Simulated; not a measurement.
Level of theory: DFT PBE, scalar-relativistic, plane waves, PAW. All cells share a 420 eV cutoff and Γ-centred k meshes spaced at most about 0.3 Å⁻¹ (about 0.25 or finer for metals, 2π included). No spin polarisation.

Temperature and zero-point effects are left out.

**Question.** Which of these relaxed structures of Ta₄In is the lowest in energy?
A.

Space group I4/m (No. 87). a = 7.387 Å, b = 7.387 Å, c = 3.500 Å, α = 90.00°, β = 90.00°, γ = 90.00°
```tsv
atom	site	symmetry	x	y	z
Ta	8h	m..	0.8102	0.5964	0.0000
In	2a	4/m..	0.0000	0.0000	0.0000
```

B.

Space group I4/mmm (No. 139). a = 3.450 Å, b = 3.450 Å, c = 15.869 Å, α = 90.00°, β = 90.00°, γ = 90.00°
```json
{"atom": "Ta", "site": "4e", "symmetry": "4mm", "x": "0.0000", "y": "0.0000", "z": "0.1995"}
{"atom": "Ta", "site": "4e", "symmetry": "4mm", "x": "0.5000", "y": "0.5000", "z": "0.1055"}
{"atom": "In", "site": "2a", "symmetry": "4/mmm", "x": "0.0000", "y": "0.0000", "z": "0.0000"}
```

C.

Space group Fmmm (No. 69). a = 3.434 Å, b = 4.711 Å, c = 23.428 Å, α = 90.00°, β = 90.00°, γ = 90.00°
```csv
atom,site,symmetry,x,y,z
Ta,8i,mm2,0.0000,0.0000,0.3954
Ta,8i,mm2,0.0000,0.0000,0.2009
In,4a,mmm,0.0000,0.0000,0.0000
```

**Answer.** B. The next of these, C, lies 16 meV/atom higher. Counting all near atoms (those within 1.25 times the shortest distance at each site; a plus sign parts nearer from farther groups; a slash parts the counts of unlike sites): B has Ta 14, In 14; C has Ta 14/8+6, In 8+6; A has Ta 14, In 8+6. All come from invented guesses. Even the lowest of the cells shown lies +0.06 eV/atom against the elements.

For metals, differences of a few meV/atom aren't resolved. Spin–orbit coupling, which can matter for Ta, is left out. Cells relaxed within their symmetry can be saddle points. Some candidate types were left out of the draw beforehand, so a known form may be missing.
